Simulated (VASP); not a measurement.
Crystal: CuPt.

```
CELL_PARAMETERS angstrom
2.77261 0.00000 0.00000
0.00000 2.77261 0.00000
0.00000 0.00000 7.19640
ATOMIC_POSITIONS crystal
Cu 0.00000 0.50000 0.38971
Cu 0.50000 0.00000 0.61029
Pt 0.00000 0.50000 0.85756
Pt 0.50000 0.00000 0.14244
```

The cell was built by a generator and needn't be a form met in nature.

| Item | Value |
| --- | --- |
| Program | VASP 6.6.1 |
| Task | relaxation of cell and atoms |
| Functional | BLYP |
| Potentials or basis | VASP PAW PBE potentials, release 64 (Cu, Pt) |
| Cutoff | 600 eV |
| k mesh | 7 × 7 × 3 |
| Occupations | fermi-dirac, width 0.05 eV |
| Spin | no spin polarisation |

At the start: pressure 12.2 GPa; volume 13.83 Å³/atom.

Q: Where does the relaxation end?

A: Over 24 steps the energy falls by 35.1 meV/atom and the volume is 14.77 Å³/atom (+6.8 %); space group P4/nmm (No. 129, to 0.05 Å).

Step by step:
```csv
step,energy change (eV),largest force (eV/Å),pressure (GPa),volume (Å³)
1,0.0000,0.2505,12.19,55.32
2,0.0598,0.2244,-10.73,64.18
3,-0.1329,0.0680,-0.29,59.05
4,-0.1329,0.0713,-0.07,58.98
5,-0.1362,0.0161,-0.04,58.97
6,-0.1391,0.0929,0.12,58.95
7,-0.1391,0.1032,0.08,58.94
8,-0.1402,0.0460,0.02,59.02
9,-0.1404,0.0344,-0.07,59.06
10,-0.1404,0.0362,-0.11,59.06
11,-0.1405,0.0144,0.29,58.95
12,-0.1405,0.0223,0.13,58.99
13,-0.1406,0.0053,-0.06,59.06
14,-0.1406,0.0063,0.04,59.06
15,-0.1406,0.0071,-0.08,59.08
16,-0.1406,0.0060,0.00,59.06
17,-0.1406,0.0059,0.00,59.06
18,-0.1406,0.0057,-0.02,59.06
19,-0.1406,0.0056,-0.05,59.06
20,-0.1406,0.0055,0.10,59.06
21,-0.1406,0.0059,0.00,59.06
22,-0.1406,0.0055,0.02,59.06
23,-0.1406,0.0057,0.01,59.06
24,-0.1406,0.0028,0.03,59.06
```

Final structure:
```
Cu Pt
1.0
     2.80091    0.00000    0.00000
     0.00000    2.80091    0.00000
     0.00000    0.00000    7.52872
Cu Pt
2 2
Direct
  0.00000 0.50000 0.38921
  0.50000 0.00000 0.61079
  0.00000 0.50000 0.85686
  0.50000 0.00000 0.14314
```

Caveat: the PAW data sets were made with another functional, which shifts forces and pressure a little.

The BLYP cell relaxation behind this (4 atoms in its input) took 11 min of wall time on one MPI rank of AMD EPYC 9R45 (Zen 5). Command: `mpirun -np 1 vasp_std > vasp.out`. The host was shared with other jobs.
